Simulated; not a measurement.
**Which arrangement of a defect in rocksalt LiBr is lowest?**

Calculated with an electronic-structure code (density functional theory, PAW, plane waves); no spin–orbit coupling unless a column names it. Supercell Br32Li33, charge +1, a = 10.823 Å, b = 10.823 Å, c = 10.823 Å, α = 90.00°, β = 90.00°, γ = 90.00°, the single k point (¼, ¼, ¼) without its symmetry partners. All starts hold the same atoms, so total energies compare directly. Each was relaxed with PBEsol in a fixed cell; other functionals are single points on PBEsol atoms.

Starts (places in fractions of the cell):
- start 1: an added Li started as a split pair with a Br atom at (0.250, 0.500, 0.500)
- start 2: Li started midway between two neighbours at (0.375, 0.500, 0.500)
- start 3: Li started in the widest void at (0.375, 0.375, 0.375)
- start 4: Li started at a second open point at (0.375, 0.375, 0.500)
- start 5: an added Li started as a split pair with a Li atom at (0.500, 0.500, 0.500)
- start 6: Li started on a Br site and Br started in the widest void, 2.34 Å apart on the ideal sites at (0.250, 0.500, 0.500; 0.125, 0.375, 0.375)

Task: Which start is likely to end lowest, and by about how much?

Result: All starts ended in one structure, by their energies and neighbours.

```tsv
start	PBEsol energy above the lowest (eV)	HSE06 energy above the lowest (eV)	moment (μB; PBEsol, HSE06)	nearest atoms at the end (Å)
start 1	0.00	0.00	0 (no spin)	Br 2.36, Br 2.36, Br 2.37, Br 2.38
start 2	0.00	0.00	0 (no spin)	Br 2.36, Br 2.36, Br 2.37, Br 2.37
start 3	0.00	0.00	0 (no spin)	Br 2.36, Br 2.36, Br 2.36, Br 2.37
start 4	0.00	0.00	0 (no spin)	Br 2.36, Br 2.37, Br 2.37, Br 2.37
start 5	0.00	0.00	0 (no spin)	Br 2.37, Br 2.37, Br 2.37, Br 2.37
start 6	0.00	0.00	0 (no spin)	Br 2.37, Br 2.37, Br 2.37, Br 2.37
```

In start 1, start 2, start 4, start 5, start 6 an atom moved over 1.2 Å, so the end is another structure than the start's name says.

Nearest atoms count from the first placed atom, else from the first vacant site. Each end is a point of small forces, not tested as a minimum, and a lower structure may exist that no start reached.

Timing: 12 timed runs behind this (inputs of 65 atoms) took 33 s to 6.9 min of wall time each (median 2.2 min), on 8 threads of various AMD EPYC and Intel Xeon processors. Among them: PBEsol relaxation (5 runs), 33 s to 1.9 min each; HSE06 single point (6 runs), 99 s to 6.9 min each. Launch command: `dft run in.yaml --threads 8 --pin off --max-ram 13300MiB --runs-dir r --events-out ev --progress --plain`. The times give a sense of scale, and aren't a controlled comparison. The hosts were shared, so the times are rough. The program was a development build.
